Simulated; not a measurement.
# Structure search: one SiGe3Pt candidate

Theory: DFT PBE, scalar-relativistic, plane waves, PAW. Cutoff 420 eV, Gaussian smearing, Γ-centred meshes. Cell and atoms relax first on a coarse mesh, the cell is then made exact in the group found at 0.06 to 0.08 Å, and last on a converged mesh; the steps can't lower the symmetry of their start. No spin polarisation.

This trial cell of SiGe3Pt was written down by chemical analogy (P3_121, No. 152). Its size is a guess.

```cif
data_structure
_symmetry_space_group_name_H-M 'P3_121'
_symmetry_Int_Tables_number 152
_cell_length_a 6.2000
_cell_length_b 6.2000
_cell_length_c 7.7000
_cell_angle_alpha 90.000
_cell_angle_beta 90.000
_cell_angle_gamma 120.000
_cell_volume 256.33
loop_
_atom_site_label
_atom_site_type_symbol
_atom_site_symmetry_multiplicity
_atom_site_Wyckoff_symbol
_atom_site_fract_x
_atom_site_fract_y
_atom_site_fract_z
_atom_site_occupancy
Si1 Si 3 b 0.63000 0.00000 0.83333 1
Ge1 Ge 3 a 0.92000 0.92000 0.00000 1
Ge2 Ge 6 c 0.46000 0.76000 0.60333 1
Pt1 Pt 3 a 0.50000 0.50000 0.00000 1
```

The zero of energy is the elements' standard structures at the same level; no fitted shifts are applied.

Question: Where does the relaxation end?

Answer: The symmetry stays P3_121 (No. 152). The volume per atom grows by 8.0 %, from 17.1 to 18.5 Å³. The shortest distance goes from 2.21 Å (Si–Ge) to 2.47 Å (Si–Ge). The end is written in a standard setting, so origin, axes and order of atoms can differ from the start's. Conventional cell: a = 6.369 Å, c = 7.883 Å. Around Si lie 2 Ge at 2.47 Å, 2 Pt at 2.59 Å, 2 Ge at 2.86 Å and 2 Ge at 3.10 Å; Ge on a site of symmetry 2 is surrounded by 2 Ge at 2.55 Å, 1 Pt at 2.59 Å, 2 Ge at 2.73 Å and 2 Si at 2.86 Å; Ge on a site of symmetry 1 has 1 Si at 2.47 Å, 1 Ge at 2.55 Å, 2 Pt at 2.59–2.60 Å, 2 Ge at 3.06 Å and 1 Si at 3.10 Å; around Pt lie 5 Ge at 2.59–2.60 Å and 2 Si at 2.59 Å.

```xyz
15
Lattice="6.3688 0.0000 0.0000 -3.1844 5.5155 0.0000 0.0000 0.0000 7.8834" Properties=species:S:1:pos:R:3 pbc="T T T"
Si    4.0719    0.0000    6.5695
Si   -2.0359    3.5263    1.3139
Si    1.1485    1.9892    3.9417
Ge    0.2150    0.3723    0.0000
Ge   -0.5611    4.3832    4.9190
Ge    2.6232    1.1323    0.3365
Ge    4.0766    1.7057    2.9643
Ge   -0.3310    2.8379    7.5468
Ge    2.8534    2.6776    5.5921
Ge    0.8922    3.8099    2.2913
Ge    5.9389    0.0000    2.6278
Ge   -2.9694    5.1432    5.2556
Pt    2.1052    3.6464    0.0000
Pt    2.1583    0.0000    2.6278
Pt   -1.0792    1.8691    5.2556
```

Question: Give its energy and gap.

Answer: The energy over the elements is −0.08 eV/atom and the gap on the 6×6×4 mesh of the 15-atom cell is 0 eV (a metal).

It lies below the elements, which doesn't yet make it stable against other compounds or structures.

The last run used Gaussian smearing of 0.10 eV. These runs have no spin–orbit coupling, which can matter for Pt. Symmetry constrained the relaxation, so the result can be a saddle point.

Of two of the runs behind this (PBE cell relaxation; inputs of 15 atoms), the shorter took 8 min of wall time and the longer 9.9 min, on one thread of Intel Xeon at 2.5 GHz (Skylake/Cascade Lake). Launch command: `dft run input.yaml --threads 1 --pin off --max-ram 2560MiB --backend cpu --events-out ev --progress --plain --runs-dir out`. The hosts were shared with other jobs. The program was a development build.
